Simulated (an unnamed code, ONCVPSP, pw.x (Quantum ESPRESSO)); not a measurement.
**samarium (Sm): does the ONCV potential hold in the solid?**

```
Element                 : samarium (Sm)
Generator               : ONCVPSP 4.0.1
Type                    : optimised norm-conserving Vanderbilt (ONCV)
Functional              : PBEsol
Relativity              : scalar-relativistic
Frozen core             : [Kr] 4d10
Valence charge          : 16
Reference configuration : 4f6 5s2 5p6 6s0.5 (charge +1.5)
Partial waves           : 5s+6s: rc 2.44 bohr, ncon 4, nbas 8, qcut 4.5 1/bohr, 2 projectors; 5p: rc 2.88 bohr, ncon 5, nbas 8, qcut 5.5 1/bohr, 2 projectors, debl 1.2 Ha; d scattering state at 0.35 Ha: rc 2.66 bohr, ncon 3, nbas 7, qcut 3.7 1/bohr, 1 projector; 4f: rc 1.70 bohr, ncon 4, nbas 9, qcut 10.8 1/bohr, 2 projectors, debl 1 Ha
Local potential         : polynomial inside 1.64 bohr (lpopt 5, dvloc0 2 Ha)
Core correction         : Teter function fitted to the true core (icmod 2), fcfact 0.75
```

In the p channel the program set the typed energies aside and used -1.208, 0.050 Ha. In the d channel the program set the typed energies aside and used 0.050 Ha.

Atomic tests: cutoffs needed: 47 Ha and 51 Ha (the cutoffs (Ha) at which the residual kinetic energy of the hardest occupied pseudo-wave falls to 1 and 0.1 mHa per electron); ghost test: no bound ghost flagged; no localised positive-energy state flagged; configuration tests: tests left out (the all-electron energies of this program are off by 10 to 40 meV for near-neutral 4f atoms).

Crystal test: sc Sm in pw.x 7.5, no spin, 13³ k-points, Fermi–Dirac smearing 0.01 Ry, cutoffs 120/480 Ry. The reference is all-electron LAPW (unnamed code) with the same functional, mesh and smearing; V0 and B0 come from Birch–Murnaghan fits to the pressures at five volumes. Errors are pseudo minus all-electron; Δ is the rms difference of the E(V) curves that follow from these fits, minima aligned, over ±6 % about the mean V0. Mesh and smearing are coarse, so the numbers serve the comparison and aren't converged zero-temperature values; the lattice is a test structure that the element need not adopt. Spin polarisation and strong correlation are left out, which matters for this element.

All-electron: a0 = 2.534 Å (V0 = 16.26 Å³/atom), B0 = 121.4 GPa.

Q: How far does the potential miss the all-electron equation of state?

A: mean pressure error (GPa): +2.01; a0 (Å): 2.548; a0 error (%): +0.58; B0 error (%): -9.5; Δ (meV/atom): 7.1. The largest radius (2.88 bohr) exceeds half the bond length (2.40 bohr), so the spheres overlap, which is one possible source of error among others. This is a poor potential for the solid. Atomic configuration tests: tests left out (the all-electron energies of this program are off by 10 to 40 meV for near-neutral 4f atoms).

```tsv
V (Å³/atom)	P all-electron (GPa)	P pseudo (GPa)
15.514	6.65	8.73
15.922	2.75	4.82
16.330	-0.49	1.49
16.738	-3.20	-1.24
17.146	-5.41	-3.47
```

Q: At the middle volume, how do free energy and pressure move when the wave cutoff is lowered (ecutrho kept at four times it)?

A:

```
cutoff (Ry)  shift of F (meV/atom)  shift of P (GPa)
         54               +34943.3           -888.78
         72                +6028.7           -367.46
         96                  +92.6            -13.65
```

Input at the middle volume:

```
&control
  calculation='scf', prefix='x', pseudo_dir='./', outdir='./tmp', tstress=.true., disk_io='none'
/
&system
  ibrav=0, nat=1, ntyp=1, ecutwfc=120, ecutrho=480, nbnd=16,
  occupations='smearing', smearing='fd', degauss=0.01
/
&electrons
  conv_thr=1e-09, mixing_beta=0.4, electron_maxstep=70
/
ATOMIC_SPECIES
Sm 1.0 Sm.UPF
CELL_PARAMETERS angstrom
  2.53704826 0.00000000 0.00000000
  0.00000000 2.53704826 0.00000000
  0.00000000 0.00000000 2.53704826
ATOMIC_POSITIONS crystal
Sm 0.0000 0.0000 0.0000
K_POINTS automatic
13 13 13 0 0 0
```

```bash
pw.x < Sm.scf.in > Sm.scf.out
```

Lines of the output:

```
Message from routine setup:
     using ibrav=0 with symmetry is DISCOURAGED, use correct ibrav instead
     lattice parameter (alat)  =       4.7943  a.u.
     unit-cell volume          =     110.2003 (a.u.)^3
     number of electrons       =        16.00
     number of Kohn-Sham states=           16
     kinetic-energy cutoff     =     120.0000  Ry
     charge density cutoff     =     480.0000  Ry
     scf convergence threshold =      1.0E-09
     Exchange-correlation= PBESOL
     number of k points=    84  Fermi-Dirac smearing, width (Ry)=  0.0100
     iteration #  1     ecut=   120.00 Ry     beta= 0.40
     total energy              =    -199.25867054 Ry
     estimated scf accuracy    <      16.40742851 Ry
     iteration #  2     ecut=   120.00 Ry     beta= 0.40
     total energy              =    -203.75116692 Ry
     estimated scf accuracy    <       9.06276288 Ry
     iteration #  3     ecut=   120.00 Ry     beta= 0.40
     total energy              =    -204.71353363 Ry
     estimated scf accuracy    <       0.01401277 Ry
     iteration #  4     ecut=   120.00 Ry     beta= 0.40
     total energy              =    -204.71644080 Ry
     estimated scf accuracy    <       0.00981592 Ry
     iteration #  5     ecut=   120.00 Ry     beta= 0.40
     total energy              =    -204.71669254 Ry
     estimated scf accuracy    <       0.01781494 Ry
     iteration #  6     ecut=   120.00 Ry     beta= 0.40
     total energy              =    -204.72005849 Ry
     estimated scf accuracy    <       0.00245251 Ry
     iteration #  7     ecut=   120.00 Ry     beta= 0.40
     total energy              =    -204.72015791 Ry
     estimated scf accuracy    <       0.00019499 Ry
     iteration #  8     ecut=   120.00 Ry     beta= 0.40
     total energy              =    -204.72019396 Ry
     estimated scf accuracy    <       0.00001929 Ry
     iteration #  9     ecut=   120.00 Ry     beta= 0.40
     total energy              =    -204.72019509 Ry
     estimated scf accuracy    <       0.00000114 Ry
     iteration # 10     ecut=   120.00 Ry     beta= 0.40
     total energy              =    -204.72019522 Ry
     estimated scf accuracy    <          2.0E-09 Ry
     iteration # 11     ecut=   120.00 Ry     beta= 0.40
     total energy              =    -204.72019523 Ry
     estimated scf accuracy    <          2.1E-09 Ry
     iteration # 12     ecut=   120.00 Ry     beta= 0.40
     the Fermi energy is    25.2968 ev
!    total energy              =    -204.72019523 Ry
     estimated scf accuracy    <          1.3E-10 Ry
     smearing contrib. (-TS)   =      -0.03187512 Ry
     The total energy is F=E-TS. E is the sum of the following terms:
     one-electron contribution =     -10.96306437 Ry
     hartree contribution      =      27.39607280 Ry
     xc contribution           =     -69.61972064 Ry
     ewald contribution        =    -151.50160789 Ry
     convergence has been achieved in  12 iterations
          total   stress  (Ry/bohr**3)                   (kbar)     P=       14.89
     Message from routine punch:
     Nothing written, as per user request (disk_io='none')
```

The run at the middle volume (84 k-points, 12 iterations) took about 26 s on one core of a shared host (Intel(R) Xeon(R) 6975P-C, 192 threads, 378 GiB, load 157).
